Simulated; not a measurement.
Method: PBEsol, no spin polarisation; PAW, plane waves to 420 eV, 3×4×2 (shifted by 0, 0.5, 0.5 steps) mesh, gaussian occupations (width 0.0203 eV), atoms fixed.

Computed maps in the lattice plane spanned by a (left to right, 7.27 Å, 22 points from zero) and c (bottom to top, 9.22 Å, 26 points from zero), 90° apart, at height 0.262 along b. The fields are smooth PAW ones with compensation charges, not the true ones near nuclei.

Valence density. Digits on a logarithmic scale: 0 up to 0.03 e/Å³, each further digit a factor of 1.6, 9 from 1.3 e/Å³ up:
```
5653210000001245666523
5543100000000123456544
6532100000000012345676
6431000000000001235677
5321000122110000135787
5310001344421000135797
4200012467642000024565
2100013589753100012333
1000123578754210001111
0011234567765321000000
0123445666555431100000
0134676653256532100000
1236897764456542111111
3235787666666532223444
5334555555655432356787
7522333344444322479999
8631111233332212589999
8620012344432112589999
7520025677652101479999
5310147999974100257887
3211258999985200124554
2211358999985311122333
3322257999975323333333
5432235788753345655555
6543223455432357876666
6653211122112357877655
```

ELF. Ten even steps from '0' (0.01) to '9' (1.00):
```
4775210000001699998344
3664210000000257765322
6543211000000001235787
7531100111000000137999
9510001245300000159999
9400002799951000169999
8200005999993000148999
3000006999995100025787
0000004899985211112332
0000122689975321111111
1126875544335532111111
0269999832436642100000
0179999963447752000000
0049999875678741002443
5007998667887620047888
8301564335666410278888
8610000000112100587217
8710000122100000687107
8500015788741000488778
6100048888884000168888
1000168722786100002442
0100068700786000000000
4420048877883016742123
7651016888850179996557
8863001466410499998656
6875200001001799999623
```

Q: The cell is RbSiH2. Which atoms lie within 0.2 Å of this plane, and where (fractions of a and c)?

A: Rb at (0.39, 0.17), Rb at (0.89, 0.32), Si at (0.44, 0.53), Si at (0.93, 0.96), H at (0.21, 0.49), H at (0.71, 0.02), H at (0.40, 0.69), H at (0.91, 0.78). The whole cell:
```yaml
crystal:
  lattice:
    - [7.27419, -0.00117, -0.00682]
    - [-0.00070, 4.32862, -0.00277]
    - [-0.00874, -0.00590, 9.22389]
  atoms:
    - { symbol: Rb, position: [0.38637, 0.26179, 0.16750] }
    - { symbol: Rb, position: [0.10555, 0.73047, 0.67355] }
    - { symbol: Rb, position: [0.89013, 0.24785, 0.32456] }
    - { symbol: Rb, position: [0.61124, 0.76272, 0.83310] }
    - { symbol: Si, position: [0.43895, 0.25772, 0.52602] }
    - { symbol: Si, position: [0.05641, 0.75421, 0.03326] }
    - { symbol: Si, position: [0.93100, 0.24742, 0.95857] }
    - { symbol: Si, position: [0.56939, 0.75163, 0.47500] }
    - { symbol: H, position: [0.20785, 0.24672, 0.48839] }
    - { symbol: H, position: [0.28169, 0.76224, 0.98335] }
    - { symbol: H, position: [0.70898, 0.22470, 0.02288] }
    - { symbol: H, position: [0.78127, 0.75156, 0.52097] }
    - { symbol: H, position: [0.11607, 0.75354, 0.20120] }
    - { symbol: H, position: [0.40176, 0.23958, 0.69454] }
    - { symbol: H, position: [0.60123, 0.75510, 0.29550] }
    - { symbol: H, position: [0.90874, 0.24739, 0.78067] }
```

Origin: a known structure type with other elements, at an estimated volume, so it need not be a known compound. Caveats: the k mesh is coarse if the cell is a metal.

Time and hardware: the run behind this (16 atoms in its input) took 2.2 min of wall time on one thread (processor not recorded). The program was a development build.
